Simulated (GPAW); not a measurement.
## Work function of B/Au(100) at several levels

Aim: the work function of both faces of B/Au(100), and its spread over functionals and bases.

Main program and level: GPAW 26.7.0; GPAW, PAW setups; slab in vacuum, relaxation, in the first sound run; inputs show where later runs differ.

**1. Set-up**

The cell holds 5 atoms: 4 Au and 1 B. Cell: a = 2.885 Å, b = 2.885 Å, c = 24.320 Å, α = 90.0°, β = 90.0°, γ = 90.0°. Vacuum lies along c.

**2. Relaxing the atoms**

The atoms are relaxed first, since the surface dipole, and with it the work function, follows the positions of the outer layers. The lowest 2 atoms are held at bulk positions and keep their forces.

Contents of run.py:

```python
import json
import numpy as np
from ase import Atoms
from ase.constraints import FixAtoms
from ase.optimize import BFGS
from gpaw import GPAW, PW

slab = Atoms(
    ['Au', 'Au', 'Au', 'Au', 'B'],
    positions=[
        [1.44250, 1.44250, 8.00000],
        [0.00000, 0.00000, 10.04000],
        [1.44250, 1.44250, 12.08000],
        [0.00000, 0.00000, 14.12000],
        [0.00000, 0.00000, 16.32000]],
    cell=[[2.885, 0.0, 0.0], [0.0, 2.885, 0.0], [0.0, 0.0, 24.32]],
    pbc=[True, True, False])

slab.calc = GPAW(mode=PW(500), xc='PBE', kpts={'size': (11, 11, 1), 'gamma': True},
                 occupations={'name': 'fermi-dirac', 'width': 0.1}, nbands='200%',
                 convergence={'density': 1e-05}, maxiter=200,
                 poissonsolver={'dipolelayer': 'xy'},
                 symmetry={'tolerance': 1e-3, 'extra_ids': [1, 1, 0, 0, 0]}, txt='slab.txt')
result = {}
slab.set_constraint(FixAtoms([0, 1]))
path = []
opt = BFGS(slab, maxstep=0.2)
opt.attach(lambda: path.append((slab.get_potential_energy(), slab.positions.tolist(), slab.get_forces().tolist())))
result['relaxed'] = bool(opt.run(fmax=0.03, steps=40))
result['path'] = path
energy = slab.get_potential_energy()
fermi = slab.calc.get_fermi_level()
v = slab.calc.get_electrostatic_potential().mean((0, 1)) - fermi
n = slab.calc.get_pseudo_density().mean((0, 1))
L = slab.cell[2, 2]
z = np.arange(len(v)) * L / len(v)
low, high = slab.positions[:, 2].min(), slab.positions[:, 2].max()
below, above = np.interp([low - 5.8, high + 5.8], z, v)
slopes = [np.interp(x, z, np.gradient(v, z)) for x in (low - 5.8, high + 5.8)]
eps = np.array([[slab.calc.get_eigenvalues(k, s) for k in range(len(slab.calc.get_ibz_k_points()))]
                for s in range(slab.calc.get_number_of_spins())]) - fermi
top, bottom = eps[eps < 0].max(), eps[eps > 0].min()
dipole = slab.get_dipole_moment()[2]
print(f'energy {energy:.4f} eV, Fermi level {fermi:.4f} eV, dipole {dipole:.5f} e A')
print(f'potential 5.8 A off the faces, from the Fermi level: lower {below:.4f} eV, upper {above:.4f} eV')
print(f'slope of the potential there: lower {slopes[0]:.5f}, upper {slopes[1]:.5f} eV/A')
print(f'nearest levels on the mesh: {top:.4f} and {bottom:.4f} eV')
print('magnetic moment', round(slab.get_magnetic_moment(), 3))
result.update(energy=energy, fermi=fermi, dipole=dipole, below=below, above=above, slopes=slopes, edges=[top, bottom],
              z=z.tolist(), v=v.tolist(), n=n.tolist(), positions=slab.positions.tolist(),
              forces=slab.get_forces(apply_constraint=False).tolist(), moments=slab.get_magnetic_moments().tolist())
json.dump(result, open('result.json', 'w'))
```

The run is started by

```console
$ OMP_NUM_THREADS=1 OPENBLAS_NUM_THREADS=1 python run.py
```

What it wrote:

```text
Step          Energy          fmax
BFGS:    0      -15.026911        1.785551
BFGS:    1      -15.082444        1.514421
BFGS:    2      -15.147137        1.206597
BFGS:    3      -15.183290        0.445449
BFGS:    4      -15.188643        0.237463
BFGS:    5      -15.191603        0.281242
BFGS:    6      -15.196562        0.406043
BFGS:    7      -15.206774        0.516239
BFGS:    8      -15.217295        0.452868
BFGS:    9      -15.223653        0.299022
BFGS:   10      -15.227866        0.324087
BFGS:   11      -15.232784        0.284302
BFGS:   12      -15.237695        0.235404
BFGS:   13      -15.240735        0.144590
BFGS:   14      -15.241606        0.045010
BFGS:   15      -15.241700        0.008567
energy -15.2073 eV, Fermi level 0.3057 eV, dipole -0.03384 e A
potential 5.8 A off the faces, from the Fermi level: lower 5.1336 eV, upper 5.8587 eV
slope of the potential there: lower 0.00007, upper -0.00005 eV/A
nearest levels on the mesh: -0.0162 and 0.0113 eV
magnetic moment 0.0
```

Run time: 50 min. Hardware: 1 thread of Arm Neoverse N1, shared host; peak memory 0.29 GiB.

The steps of the relaxation:

| step | energy less that of the first step (eV) | largest force (eV/Å) |
| --- | --- | --- |
| 1 | 0.0000 | 1.7856 |
| 2 | -0.0554 | 1.5144 |
| 3 | -0.1213 | 1.2066 |
| 4 | -0.1566 | 0.4454 |
| 5 | -0.1621 | 0.2375 |
| 6 | -0.1651 | 0.2812 |
| 7 | -0.1701 | 0.4060 |
| 8 | -0.1803 | 0.5162 |
| 9 | -0.1907 | 0.4529 |
| 10 | -0.1968 | 0.2990 |
| 11 | -0.2009 | 0.3241 |
| 12 | -0.2057 | 0.2843 |
| 13 | -0.2106 | 0.2354 |
| 14 | -0.2138 | 0.1446 |
| 15 | -0.2148 | 0.0450 |
| 16 | -0.2149 | 0.0086 |

The atoms that moved most (Å):

| atom | dx | dy | dz | length |
| --- | --- | --- | --- | --- |
| Au4 | 0.000 | 0.000 | 0.355 | 0.355 |
| B5 | 0.000 | 0.000 | 0.184 | 0.184 |
| Au3 | 0.000 | 0.000 | 0.128 | 0.128 |

Final coordinates:

```cif
data_structure
_symmetry_space_group_name_H-M 'P 1'
_symmetry_Int_Tables_number 1
_cell_length_a 2.8850
_cell_length_b 2.8850
_cell_length_c 24.3200
_cell_angle_alpha 90.000
_cell_angle_beta 90.000
_cell_angle_gamma 90.000
_cell_volume 202.42
loop_
_atom_site_label
_atom_site_type_symbol
_atom_site_fract_x
_atom_site_fract_y
_atom_site_fract_z
_atom_site_occupancy
Au1 Au 0.50000 0.50000 0.32895 1
Au2 Au 0.00000 0.00000 0.41283 1
Au3 Au 0.50000 0.50000 0.50199 1
Au4 Au 0.00000 0.00000 0.59517 1
B5 B 0.00000 0.00000 0.67863 1
```

This step gave:

```yaml
dipole_along_the_normal: -0.03384 e·Å
levels_nearest_the_fermi_level_on_the_mesh: -0.01620, 0.01133 eV from the Fermi level
upper_work_function: 5.859 eV
lower_work_function: 5.134 eV
```

The electrostatic potential energy of an electron (without an applied field's), less the Fermi level, planar mean oscillates, so the rows of the table below give means over windows of 2.22 Å about each position, cut where the curve ends. Its maxima inside the range that stand out by 2 % of the span (Å: eV): 9.0: -1.36, 11.1: -0.346, 13.3: 0.0318, 15.6: 1.12. Its minima: 8.0: -19.4, 10.0: -19.8, 12.3: -19.6, 14.5: -20.1, 16.5: -9.06.

Table of electrostatic potential energy of an electron (without an applied field's), less the Fermi level, planar mean by z; means over each step:

z (Å), electrostatic potential energy of an electron (without an applied field's), less the Fermi level, planar mean (eV) and a bar from the least value:
```
     1.11        5.2 #############################
     3.33        5.1 #############################
     5.55        4.9 ############################
     7.77       -7.9 ##
     9.99       -9.0 
    12.21       -8.7 #
    14.43       -8.8 
    16.65       -1.3 ################
    18.87        5.7 ##############################
    21.09        5.9 ##############################
    23.31        5.8 ##############################
```

The pseudo valence density, planar mean by z:

| z (Å) | pseudo valence density, planar mean (e/Å³) |
| --- | --- |
| 4.0 | 3.7e-5 |
| 4.5 | 1.4e-4 |
| 5.0 | 5.6e-4 |
| 5.5 | 0.00227 |
| 6.0 | 0.00907 |
| 6.5 | 0.0393 |
| 7.0 | 0.176 |
| 7.5 | 0.553 |
| 8.0 | 1.08 |
| 8.5 | 0.584 |
| 9.0 | 0.344 |
| 9.5 | 0.545 |
| 10.0 | 1.09 |
| 10.5 | 0.625 |
| 11.0 | 0.294 |
| 11.5 | 0.405 |
| 12.0 | 0.948 |
| 12.5 | 0.838 |
| 13.0 | 0.346 |
| 13.5 | 0.260 |
| 14.0 | 0.599 |
| 14.5 | 1.09 |
| 15.0 | 0.532 |
| 15.5 | 0.251 |
| 16.0 | 0.212 |
| 16.5 | 0.189 |
| 17.0 | 0.178 |
| 17.5 | 0.0708 |
| 18.0 | 0.0193 |
| 18.5 | 0.00469 |
| 19.0 | 0.00113 |
| 19.5 | 2.6e-4 |
| 20.0 | 6.2e-5 |

The relaxation lowered the energy of the cell by 0.215 eV (energies extrapolated to zero smearing; the optimiser's log prints free energies). The largest force left on a free atom is 0.0086 eV/Å.

**3. Plane waves, PBE**

With the geometry fixed, the planar mean of the potential gives the vacuum level on each side.

This step: GPAW, PAW setups; slab in vacuum (GPAW 26.7.0).

Changes to run.py since step 2:

```diff
@@ -3,4 +3,2 @@
 from ase import Atoms
-from ase.constraints import FixAtoms
-from ase.optimize import BFGS
 from gpaw import GPAW, PW
@@ -12,5 +10,5 @@
         [0.00000, 0.00000, 10.04000],
-        [1.44250, 1.44250, 12.08000],
-        [0.00000, 0.00000, 14.12000],
-        [0.00000, 0.00000, 16.32000]],
+        [1.44250, 1.44250, 12.20842],
+        [-0.00000, 0.00000, 14.47450],
+        [-0.00000, 0.00000, 16.50432]],
     cell=[[2.885, 0.0, 0.0], [0.0, 2.885, 0.0], [0.0, 0.0, 24.32]],
@@ -22,10 +20,4 @@
                  poissonsolver={'dipolelayer': 'xy'},
-                 symmetry={'tolerance': 1e-3, 'extra_ids': [1, 1, 0, 0, 0]}, txt='slab.txt')
+                 symmetry={'tolerance': 1e-3}, txt='slab.txt')
 result = {}
-slab.set_constraint(FixAtoms([0, 1]))
-path = []
-opt = BFGS(slab, maxstep=0.2)
-opt.attach(lambda: path.append((slab.get_potential_energy(), slab.positions.tolist(), slab.get_forces().tolist())))
-result['relaxed'] = bool(opt.run(fmax=0.03, steps=40))
-result['path'] = path
 energy = slab.get_potential_energy()
```

What it wrote:

```text
energy -15.2073 eV, Fermi level 0.3057 eV, dipole -0.03357 e A
potential 5.8 A off the faces, from the Fermi level: lower 5.1335 eV, upper 5.8588 eV
slope of the potential there: lower 0.00003, upper -0.00001 eV/A
nearest levels on the mesh: -0.0162 and 0.0113 eV
magnetic moment 0.0
```

Elapsed: 3.4 min, on 1 thread; peak memory 0.28 GiB.

Numbers from this step:

```
dipole along the normal                    : -0.03357 e·Å
levels nearest the Fermi level on the mesh : -0.01615, 0.01128 eV from the Fermi level
```

The electrostatic potential energy of an electron (without an applied field's), less the Fermi level, planar mean oscillates, so the rows of the table below give means over windows of 2.22 Å about each position, cut where the curve ends. Its maxima inside the range that stand out by 2 % of the span (Å: eV): 9.0: -1.36, 11.1: -0.346, 13.3: 0.0318, 15.6: 1.12. Its minima: 8.0: -19.4, 10.0: -19.8, 12.3: -19.6, 14.5: -20.1, 16.5: -9.06.

The electrostatic potential energy of an electron (without an applied field's), less the Fermi level, planar mean by z; means over each step:

z (Å), electrostatic potential energy of an electron (without an applied field's), less the Fermi level, planar mean (eV) and a bar from the least value:
```
     1.11        5.2 #############################
     3.33        5.1 #############################
     5.55        4.9 ############################
     7.77       -7.9 ##
     9.99       -9.0 
    12.21       -8.7 #
    14.43       -8.8 
    16.65       -1.3 ################
    18.87        5.7 ##############################
    21.09        5.9 ##############################
    23.31        5.8 ##############################
```

The pseudo valence density, planar mean oscillates, so the rows of the table below give means over windows of 2.12 Å about each position, cut where the curve ends. Its maxima inside the range that stand out by 2 % of the span (Å: e/Å³): 7.9: 1.08, 10.0: 1.12, 12.2: 1.11, 14.5: 1.11. Its minima: 9.1: 0.337, 11.2: 0.284, 13.3: 0.240.

Table of pseudo valence density, planar mean by z; means over each step:

| z (Å) | pseudo valence density, planar mean (e/Å³) |
| --- | --- |
| 3.18 | 1.2e-5 |
| 5.30 | 0.00428 |
| 7.42 | 0.510 |
| 9.54 | 0.642 |
| 11.66 | 0.611 |
| 13.78 | 0.576 |
| 15.90 | 0.275 |
| 18.02 | 0.0448 |
| 20.14 | 1.5e-4 |
| 22.26 | 0 |

Force by atom:

| atom | x (eV/Å) | y (eV/Å) | z (eV/Å) | size |
| --- | --- | --- | --- | --- |
| Au1 | 0.000 | 0.000 | -0.416 | 0.416 |
| Au2 | 0.000 | 0.000 | 0.412 | 0.412 |
| Au3 | 0.000 | 0.000 | 0.005 | 0.005 |
| Au4 | 0.000 | 0.000 | 0.005 | 0.005 |
| B5 | 0.000 | 0.000 | -0.007 | 0.007 |

The potential is flat to 2.9e-5 eV/Å where it is read, so the vacuum is wide enough.

**4. Self-consistent run: xc = "RPBE"**

The same geometry under RPBE, to see how far the functional moves the levels against the vacuum.

Changes to run.py since step 3:

```diff
@@ -16,3 +16,3 @@
 
-slab.calc = GPAW(mode=PW(500), xc='PBE', kpts={'size': (11, 11, 1), 'gamma': True},
+slab.calc = GPAW(mode=PW(500), xc='RPBE', kpts={'size': (11, 11, 1), 'gamma': True},
                  occupations={'name': 'fermi-dirac', 'width': 0.1}, nbands='200%',
```

What it wrote:

```text
energy -12.7611 eV, Fermi level 0.4350 eV, dipole -0.03765 e A
potential 5.8 A off the faces, from the Fermi level: lower 4.9478 eV, upper 5.7616 eV
slope of the potential there: lower 0.00002, upper -0.00001 eV/A
nearest levels on the mesh: -0.0208 and 0.0153 eV
magnetic moment 0.0
```

The job ended after 3.7 min (1 thread; peak memory 0.28 GiB).

Numbers from this step:

- dipole along the normal: -0.03765 e·Å
- levels nearest the Fermi level on the mesh: -0.02076, 0.01525 eV from the Fermi level
- upper work function: 5.762 eV
- lower work function: 4.948 eV

The electrostatic potential energy of an electron (without an applied field's), less the Fermi level, planar mean oscillates, so the rows of the table below give means over windows of 2.22 Å about each position, cut where the curve ends. Its maxima inside the range that stand out by 2 % of the span (Å: eV): 9.0: -1.50, 11.1: -0.482, 13.3: -0.107, 15.6: 0.991. Its minima: 8.0: -19.5, 10.0: -19.9, 12.3: -19.7, 14.5: -20.2, 16.5: -9.17.

The electrostatic potential energy of an electron (without an applied field's), less the Fermi level, planar mean by z; means over each step:

| z (Å) | electrostatic potential energy of an electron (without an applied field's), less the Fermi level, planar mean (eV) |
| --- | --- |
| 1.11 | 4.98 |
| 3.33 | 4.95 |
| 5.55 | 4.73 |
| 7.77 | -7.98 |
| 9.99 | -9.11 |
| 12.21 | -8.85 |
| 14.43 | -8.95 |
| 16.65 | -1.39 |
| 18.87 | 5.63 |
| 21.09 | 5.76 |
| 23.31 | 5.74 |

The pseudo valence density, planar mean oscillates, so the rows of the table below give means over windows of 2.12 Å about each position, cut where the curve ends. Its maxima inside the range that stand out by 2 % of the span (Å: e/Å³): 7.9: 1.08, 10.0: 1.12, 12.2: 1.11, 14.5: 1.11. Its minima: 9.1: 0.336, 11.2: 0.284, 13.3: 0.239.

The pseudo valence density, planar mean by z; means over each step:

| z (Å) | pseudo valence density, planar mean (e/Å³) |
| --- | --- |
| 3.18 | 1.4e-5 |
| 5.30 | 0.00424 |
| 7.42 | 0.510 |
| 9.54 | 0.642 |
| 11.66 | 0.611 |
| 13.78 | 0.576 |
| 15.90 | 0.275 |
| 18.02 | 0.0449 |
| 20.14 | 1.5e-4 |
| 22.26 | 0 |

Force by atom:

| atom | x (eV/Å) | y (eV/Å) | z (eV/Å) | size |
| --- | --- | --- | --- | --- |
| Au1 | 0.000 | 0.000 | -0.621 | 0.621 |
| Au2 | 0.000 | 0.000 | 0.431 | 0.431 |
| Au3 | 0.000 | 0.000 | 0.020 | 0.020 |
| Au4 | 0.000 | 0.000 | -0.026 | 0.026 |
| B5 | 0.000 | 0.000 | 0.196 | 0.196 |

The upper face's work function is 5.762 eV, against 5.859 eV in the first plane-wave PBE run at this geometry.

**5. OptPBE vdW: xc = "optPBE-vdW"**

The same geometry under optPBE-vdW, to see how far the functional moves the levels against the vacuum (the van der Waals functionals take revPBE setups).

Changes to run.py since step 4:

```diff
@@ -16,3 +16,3 @@
 
-slab.calc = GPAW(mode=PW(500), xc='RPBE', kpts={'size': (11, 11, 1), 'gamma': True},
+slab.calc = GPAW(mode=PW(500), xc='optPBE-vdW', kpts={'size': (11, 11, 1), 'gamma': True},
                  occupations={'name': 'fermi-dirac', 'width': 0.1}, nbands='200%',
```

What it wrote:

```text
energy -81.5410 eV, Fermi level 0.2263 eV, dipole -0.03316 e A
potential 5.8 A off the faces, from the Fermi level: lower 5.2970 eV, upper 6.0134 eV
slope of the potential there: lower 0.00002, upper -0.00001 eV/A
nearest levels on the mesh: -0.0054 and 0.0502 eV
magnetic moment 0.0
```

It took 4 min on 1 thread; peak memory 0.43 GiB.

Numbers from this step:

```
dipole along the normal                    : -0.03316 e·Å
levels nearest the Fermi level on the mesh : -0.005363, 0.05021 eV from the Fermi level
upper work function                        : 6.013 eV
lower work function                        : 5.297 eV
```

The electrostatic potential energy of an electron (without an applied field's), less the Fermi level, planar mean oscillates, so the rows of the table below give means over windows of 2.22 Å about each position, cut where the curve ends. Its maxima inside the range that stand out by 2 % of the span (Å: eV): 9.0: -1.45, 11.1: -0.438, 13.3: -0.0619, 15.6: 1.04. Its minima: 8.0: -19.4, 10.0: -19.7, 12.3: -19.5, 14.5: -20.0, 16.5: -9.05.

Table of electrostatic potential energy of an electron (without an applied field's), less the Fermi level, planar mean by z; means over each step:

| z (Å) | electrostatic potential energy of an electron (without an applied field's), less the Fermi level, planar mean (eV) |
| --- | --- |
| 1.11 | 5.33 |
| 3.33 | 5.30 |
| 5.55 | 5.05 |
| 7.77 | -7.84 |
| 9.99 | -9.02 |
| 12.21 | -8.76 |
| 14.43 | -8.85 |
| 16.65 | -1.27 |
| 18.87 | 5.87 |
| 21.09 | 6.01 |
| 23.31 | 5.99 |

The upper face's work function is 6.013 eV, against 5.859 eV in the first plane-wave PBE run at this geometry.

**6. Self-consistent run: xc = "vdW-DF2"**

The same geometry under vdW-DF2, to see how far the functional moves the levels against the vacuum (the van der Waals functionals take revPBE setups).

Changes to run.py since step 5:

```diff
@@ -16,3 +16,3 @@
 
-slab.calc = GPAW(mode=PW(500), xc='optPBE-vdW', kpts={'size': (11, 11, 1), 'gamma': True},
+slab.calc = GPAW(mode=PW(500), xc='vdW-DF2', kpts={'size': (11, 11, 1), 'gamma': True},
                  occupations={'name': 'fermi-dirac', 'width': 0.1}, nbands='200%',
```

What it wrote:

```text
energy -661.8934 eV, Fermi level 0.2147 eV, dipole -0.03315 e A
potential 5.8 A off the faces, from the Fermi level: lower 5.4823 eV, upper 6.1986 eV
slope of the potential there: lower -0.00013, upper 0.00006 eV/A
nearest levels on the mesh: -0.0309 and 0.0040 eV
magnetic moment 0.0
```

Run time: 8.6 min. Hardware: 1 thread; peak memory 0.43 GiB.

Numbers from this step:

```
dipole along the normal                    : -0.03315 e·Å
levels nearest the Fermi level on the mesh : -0.03090, 0.004012 eV from the Fermi level
upper work function                        : 6.199 eV
lower work function                        : 5.482 eV
```

The upper face's work function is 6.199 eV, against 5.859 eV in the first plane-wave PBE run at this geometry.

**7. Self-consistent run: xc = "revPBE"**

The same geometry under revPBE, to see how far the functional moves the levels against the vacuum.

Changes to run.py since step 6:

```diff
@@ -16,3 +16,3 @@
 
-slab.calc = GPAW(mode=PW(500), xc='vdW-DF2', kpts={'size': (11, 11, 1), 'gamma': True},
+slab.calc = GPAW(mode=PW(500), xc='revPBE', kpts={'size': (11, 11, 1), 'gamma': True},
                  occupations={'name': 'fermi-dirac', 'width': 0.1}, nbands='200%',
```

What it wrote:

```text
energy -13.1619 eV, Fermi level 0.4135 eV, dipole -0.03676 e A
potential 5.8 A off the faces, from the Fermi level: lower 4.9708 eV, upper 5.7652 eV
slope of the potential there: lower 0.00003, upper -0.00001 eV/A
nearest levels on the mesh: -0.0193 and 0.0153 eV
magnetic moment 0.0
```

It took 3.6 min on 1 thread; peak memory 0.28 GiB.

This step gave:

* dipole along the normal: -0.03676 e·Å
* levels nearest the Fermi level on the mesh: -0.01934, 0.01530 eV from the Fermi level
* upper work function: 5.765 eV
* lower work function: 4.971 eV

The upper face's work function is 5.765 eV, against 5.859 eV in the first plane-wave PBE run at this geometry.

**8. Self-consistent run: xc = "LDA"**

The same geometry under LDA, to see how far the functional moves the levels against the vacuum.

Changes to run.py since step 7:

```diff
@@ -16,3 +16,3 @@
 
-slab.calc = GPAW(mode=PW(500), xc='revPBE', kpts={'size': (11, 11, 1), 'gamma': True},
+slab.calc = GPAW(mode=PW(500), xc='LDA', kpts={'size': (11, 11, 1), 'gamma': True},
                  occupations={'name': 'fermi-dirac', 'width': 0.1}, nbands='200%',
```

What it wrote:

```text
energy -20.0805 eV, Fermi level -0.0277 eV, dipole -0.02345 e A
potential 5.8 A off the faces, from the Fermi level: lower 5.5566 eV, upper 6.0620 eV
slope of the potential there: lower 0.00003, upper -0.00001 eV/A
nearest levels on the mesh: -0.0014 and 0.0036 eV
magnetic moment 0.0
```

Elapsed: 3.5 min, on 1 thread; peak memory 0.28 GiB.

Numbers from this step:

```yaml
dipole_along_the_normal: -0.02345 e·Å
levels_nearest_the_fermi_level_on_the_mesh: -0.001441, 0.003566 eV from the Fermi level
upper_work_function: 6.062 eV
lower_work_function: 5.557 eV
```

The upper face's work function is 6.062 eV, against 5.859 eV in the first plane-wave PBE run at this geometry.

(Part 1 of 2 ends here.)

[Logs are printed without paths, hosts, clocks, repeated set-up lines and the standing remarks that a program may print on its own settings, such as how far it seeks lower states.]

[Hosts, paths, dates, database ids (printed as entryN), source tags and the programs' standing remarks are cut or masked in the printed files.]
